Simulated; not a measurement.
# CuO (P4/nmm): a series of runs

Aim: see how the results for CuO move with the level of theory and the settings. Levels: RPBE, r2SCAN+U. Tasks: band structure.

All numbers are computed with an electronic-structure code; they aren't measurements. Logs are shortened: lines on timing, memory, paths and dates and some standing lists are left out, and cuts for length are marked.

## 1. The crystal as given

The structure is tetragonal, space group P4/nmm (No. 129). Conventional cell: a = 3.175 Å, b = 3.175 Å, c = 4.650 Å, α = 90.00°, β = 90.00°, γ = 90.00°. Cu (site symmetry -4m2) has 4 O at 2.02 Å and 4 Cu at 2.25 Å as nearest neighbours. O (site symmetry 4mm) has 4 Cu at 2.02 Å as nearest neighbours.

The cell was built by a generator and needn't be a form met in nature.

## 2. Band structure, RPBE

Input file input.yaml:

```yaml
crystal:
  lattice:
    - [3.1754955, 0.0, 0.0]
    - [0.0, 3.1754955, 0.0]
    - [0.0, 0.0, 4.64953187]
  atoms:
    - { symbol: Cu, position: [0.0, 0.0, 0.0] }
    - { symbol: Cu, position: [0.5, 0.5, 0.0] }
    - { symbol: O, position: [0.5, 0.0, 0.267] }
    - { symbol: O, position: [0.0, 0.5, 0.733] }
hamiltonian:
  xc: rpbe
  pseudopotentials: { kind: paw }
kpoints:
  mp_grid: { grid: [8, 8, 6] }
  band_path:
    path:
      - [[0.0, 0.0, 0.0], [0.0, 0.5, 0.0], [0.5, 0.5, 0.0], [0.0, 0.0, 0.0], [0.0, 0.0, 0.5], [0.0, 0.5, 0.5], [0.5, 0.5, 0.5], [0.0, 0.0, 0.5]]
      - [[0.0, 0.5, 0.0], [0.0, 0.5, 0.5]]
      - [[0.5, 0.5, 0.0], [0.5, 0.5, 0.5]]
    npoints: 14
scf:
  occupations: { method: fermi_dirac, width: 0.05 }
  n_extra_bands: 10
output:
  forces: true
  stress: true
  eigenvalues: true
  fatbands: false
```

Potentials or basis: built-in PAW.

On the command line:

```bash
> dft run input.yaml --threads 2 --pin off --max-ram 5632MiB --backend cpu --events-out ev --progress --plain --runs-dir out
```

Output:

```text
Warning: RAYON_NUM_THREADS=2 ignored (pool sized by the plan → 2); use --threads N
scf.n_extra_bands = 10 over 25 filled bands (N_el = 50.0): the run solves 35 bands
Engine: dft, aarch64-unknown-linux-gnu
Pseudopotentials: kind: paw
Pseudopotential: Cu, paw, valence charge 19, recommended cutoff 420 eV (normal), Cu.paw
Pseudopotential: O, paw, valence charge 6, recommended cutoff 420 eV (normal), O.paw
Functional definition: RPBE
  parameter kappa = 0.804
  parameter beta = 0.06672455060314922
  exchange = rpbe_x(kappa = kappa, mu = beta*pi^2/3)
  correlation = pbe_c(beta = beta)
Crystal: 4 atoms, lattice volume = 46.885 Å³
Basis set: ecut = 420 eV, 935 PW (Γ), exchange–correlation on 48×48×64 points (8 copies of the dense FFT grid, shifted against one another)
Bands: 35, of which v1, the nominal top of the filled ones, is band 25 counted from 1 (24 counted from 0)
Symmetry: 16 space group operations
Space group: P4/nmm (ITA 129), of the structure as read, at distance tolerance 3.6e-5 Å
k-points: 60 of 384
Non-local potential: Cu, projectors of the file, l = 0: 3, l = 1: 2, l = 2: 3, l = 3: 1
Non-local potential: O, projectors of the file, l = 0: 2, l = 1: 2, l = 2: 1
PAW form: soft (Blöchl's): semilocal exchange-correlation on the pseudo side does not see the compensation charge
PAW frozen core: Cu, regenerated for the run's functional, and the local potential with it (the file was generated under x = pbe(κ = 0.804, μ = 0.2195149727645171), c = pbe(β = 0.06672455060314922))
PAW frozen core: O, regenerated for the run's functional, and the local potential with it (the file was generated under x = pbe(κ = 0.804, μ = 0.2195149727645171), c = pbe(β = 0.06672455060314922))
PAW one-centre angular grid: Cu, 590 points (default); XC on 64 Gauss nodes
PAW one-centre angular grid: O, 110 points (default); XC on 64 Gauss nodes
Initial density: superposition of atomic densities (neutral atoms: chi_scale 0, normalization atom), corrected by the library's trained network
Initial wavefunctions: pseudopotential atomic-orbital guess
Functional: x = rpbe, c = pbe(β = 0.06672455060314922)
SCF iter   1: F=—  HF=-14392.904986 eV  |F-HF|=—  |Δ(HF+E_count)|=         —  Δρ=2.23e-2  dr2=1.48e-1  ethr=1.77e-3  ⟨swp⟩=5.9  Hψ=8710  notcnv=0  defer=22
preconditioner: auto → LDOS  [metal: Δε(μ)=0.007 eV  Ē_g=15.525 eV  σ=0.050 eV  W_gap=0.03  n_scr=16 (ndim 8)  ℏωp=31.6 eV  f_vac=0.220  D(μ)=6.42/eV (n_scr^D=106)  β→1.0]
SCF iter   2: F=—  HF=-14392.897302 eV  |F-HF|=—  |Δ(HF+E_count)|=   7.68e-3  Δρ=1.09e-2  dr2=5.86e-2  ethr=2.96e-4  ⟨swp⟩=2.3  Hψ=3876  notcnv=0  defer=155
SCF iter   3: F=—  HF=-14392.890326 eV  |F-HF|=—  |Δ(HF+E_count)|=   6.98e-3  Δρ=1.41e-2  dr2=7.67e-2  ethr=1.17e-4  ⟨swp⟩=2.0  Hψ=3662  notcnv=0  defer=155
SCF iter   4: F=—  HF=-14392.887621 eV  |F-HF|=—  |Δ(HF+E_count)|=   2.70e-3  Δρ=1.25e-2  dr2=5.56e-2  ethr=1.17e-4  ⟨swp⟩=1.1  Hψ=1952  notcnv=0  defer=155
SCF iter   5: F=—  HF=-14392.879568 eV  |F-HF|=—  |Δ(HF+E_count)|=   8.05e-3  Δρ=3.51e-3  dr2=4.36e-3  ethr=1.11e-4  ⟨swp⟩=2.0  Hψ=2422  notcnv=0  defer=155
SCF iter   6: F=—  HF=-14392.879612 eV  |F-HF|=—  |Δ(HF+E_count)|=   4.44e-5  Δρ=6.57e-4  dr2=1.64e-4  ethr=8.72e-6  ⟨swp⟩=2.3  Hψ=3178  notcnv=0  defer=151
SCF iter   7: F=—  HF=-14392.879667 eV  |F-HF|=—  |Δ(HF+E_count)|=   5.42e-5  Δρ=1.88e-4  dr2=1.45e-5  ethr=3.29e-7  ⟨swp⟩=2.1  Hψ=2824  notcnv=0  defer=151
SCF iter   8: F=—  HF=-14392.879723 eV  |F-HF|=—  |Δ(HF+E_count)|=   5.68e-5  Δρ=1.61e-5  dr2=5.46e-8  ethr=2.00e-10  ⟨swp⟩=9.1  Hψ=11857  notcnv=0
SCF iter   9: F=-14392.879724 eV  HF=-14392.879724 eV  |F-HF|=4.99e-9  |Δ(HF+E_count)|=   1.92e-7  Δρ=5.89e-6  dr2=1.43e-8  ethr=1.09e-10  ⟨swp⟩=3.1  Hψ=7646  notcnv=0
SCF 1 converged in 9 iterations: F = -14392.879724 eV  dr2 = 1.43e-8
NSCF: frozen V_eff on 129 k-points
SCF converged after 9 iterations
Free energy (F): -14392.879724 eV
Harris-Foulkes:  -14392.879724 eV  (|F-HF|=4.99e-9)
Internal energy: -14392.821872 eV  (E = F + TS)
E sigma→0 (E₀):  -14392.850798 eV
Entropy (-TS):   -0.057852 eV (-14.463 meV/atom)
Fermi energy:    8.913355 eV
--- Per-component energies (eV) ---
  E_band       = -1004.241154
  E_kinetic    = 942.897381
  E_local      = -12563.812114  (includes V_loc(G=0)·N_el)
  E_nonlocal   = 879.724514
  E_hartree    = 5561.488311
  E_xc         = -325.490601
  E_vxc        = -416.820001  (∫ρ·V_xc dr)
  E_paw        = -3653.166073  (= ΣΔE_a)
  E_vpaw       = -969.224201  (= ΣTr[D̂ρ^β])
  E_aug_tail   = 0.005553  (compensation charges beyond the density's cutoff)
  E_ewald      = -5234.342517
  E_core_change = -0.126325  (= ΣΔE_core)
  E_smearing   = -0.057852  (= −TS)
  E_closure    = -0.000000  (closes the sum)
  Σ components = -14392.879724   (vs F -14392.879724, Δ=0.00e0)
--- Forces (eV/Å), atoms counted from 1 ---
  atom   1  Cu     0.00000000     0.00000000    -0.00000000
  atom   2  Cu    -0.00000000     0.00000000     0.00000000
  atom   3  O      0.00000000     0.00000000    -0.68177967
  atom   4  O     -0.00000000     0.00000000     0.68177967
  max |Σ_I F_I| component: 0.00e0 eV/Å
--- Stress (GPa, compression-positive) ---
       34.275915       0.000000      -0.000000
        0.000000      34.275915      -0.000000
       -0.000000      -0.000000      -4.120797
  P = ⅓ Tr σ = 21.4770 GPa (214.770 kbar)
--- Band table (eV; the first three rows and the last of 60) ---
  k-point 0: bands = ["-103.7194", "-103.6650", "-61.1142", "-61.1142", "-61.0196", "-60.9725", "-60.9018", "-60.9018", "-9.7188", "-8.9214", "2.4868", "3.4835", "3.9979", "3.9979", "4.4210", "5.2885", "5.2885", "7.0618", "7.0870", "7.6575", "7.8469", "7.8469", "8.4301", "8.5769", "9.3411", "9.3411", "10.1362", "15.5029", "19.8934", "19.8934", "21.1869", "21.4221", "24.0228", "29.2652", "29.7937"]
  k-point 1: bands = ["-103.7194", "-103.6650", "-61.1142", "-61.1142", "-61.0196", "-60.9725", "-60.9018", "-60.9018", "-9.6770", "-8.9671", "2.5285", "3.3960", "3.9688", "3.9688", "4.4212", "5.3293", "5.3293", "7.0679", "7.0923", "7.6575", "7.8705", "7.8705", "8.4082", "8.4301", "9.3011", "9.3011", "10.5421", "15.3469", "19.8904", "19.8904", "21.2921", "21.5982", "23.6678", "27.9686", "28.9635"]
  k-point 2: bands = ["-103.7193", "-103.6651", "-61.1142", "-61.1142", "-61.0195", "-60.9725", "-60.9018", "-60.9018", "-9.5713", "-9.0807", "2.6549", "3.1788", "3.9155", "3.9155", "4.4214", "5.4061", "5.4061", "7.0650", "7.1029", "7.6575", "7.9238", "7.9238", "8.2245", "8.4301", "9.2151", "9.2151", "11.2848", "14.9509", "19.8854", "19.8854", "21.6127", "22.2434", "22.9165", "25.6034", "28.3319"]
  k-point 59: bands = ["-103.6918", "-103.6918", "-61.1420", "-61.1420", "-60.9953", "-60.9953", "-60.8817", "-60.8817", "-8.8761", "-8.8761", "3.1639", "3.1639", "4.7749", "4.7749", "5.1717", "5.1717", "5.6580", "5.6580", "6.1489", "6.1489", "7.1531", "7.1531", "7.2759", "7.2759", "8.6228", "8.6228", "15.4554", "15.4554", "18.2305", "18.2305", "22.5280", "22.5280", "23.0588", "23.0588", "27.1029"]
```

It took 5 s on 2 threads of Arm Neoverse V2, shared host; peak memory 0.35 GiB.

Results:

```
Free energy            : -14392.8797 eV
Pressure               : 21.5 GPa
Largest force          : 0.682 eV/Å
Band gap on the k mesh : none (metal or under the smearing width)
```

Forces in eV/Å, atoms in the order of the input:
```
Cu   0.000  0.000  0.000
Cu   0.000  0.000  0.000
O    0.000  0.000 -0.682
O    0.000  0.000  0.682
```

Levels at the corners of the path, in eV from the Fermi level:
```tsv
point	band 21	band 22	band 23	band 24	band 25	band 26	band 27	band 28	band 29	band 30
Γ	-1.07	-1.07	-0.48	-0.34	0.43	0.43	1.22	6.59	10.98	10.98
X	-2.31	-2.31	-0.24	-0.24	-0.01	-0.01	5.30	5.30	10.73	10.73
M	-1.64	-1.64	-1.53	-1.53	-0.40	-0.40	5.66	5.66	9.32	9.32
Γ	-1.07	-1.07	-0.48	-0.34	0.43	0.43	1.22	6.59	10.98	10.98
Z	-0.96	-0.96	-0.74	-0.48	0.25	0.25	2.77	5.77	10.97	10.97
R	-2.34	-2.34	0.03	0.03	0.09	0.09	5.14	5.14	9.89	9.89
A	-1.76	-1.76	-1.64	-1.64	-0.29	-0.29	6.54	6.54	9.32	9.32
Z	-0.96	-0.96	-0.74	-0.48	0.25	0.25	2.77	5.77	10.97	10.97
X	-2.31	-2.31	-0.24	-0.24	-0.01	-0.01	5.30	5.30	10.73	10.73
R	-2.34	-2.34	0.03	0.03	0.09	0.09	5.14	5.14	9.89	9.89
M	-1.64	-1.64	-1.53	-1.53	-0.40	-0.40	5.66	5.66	9.32	9.32
A	-1.76	-1.76	-1.64	-1.64	-0.29	-0.29	6.54	6.54	9.32	9.32
```

Caveat: so large a pressure means that the cell lies far from this level's equilibrium, or that cutoff or potentials fall short; the pressure holds a Pulay correction of +0.6 GPa for the finite cutoff; the run has no spin polarisation; semilocal functionals often make such compounds metallic where correlation or magnetic order opens a gap, which also shifts bond lengths; the PAW data sets come from PBE, with cores solved anew for the run's functional, which leaves a small shift of forces and pressure. With open d or f shells a metallic result of RPBE can be an artefact of self-interaction; +U or a hybrid may open a gap.

(Part 1 of 2 ends here.)
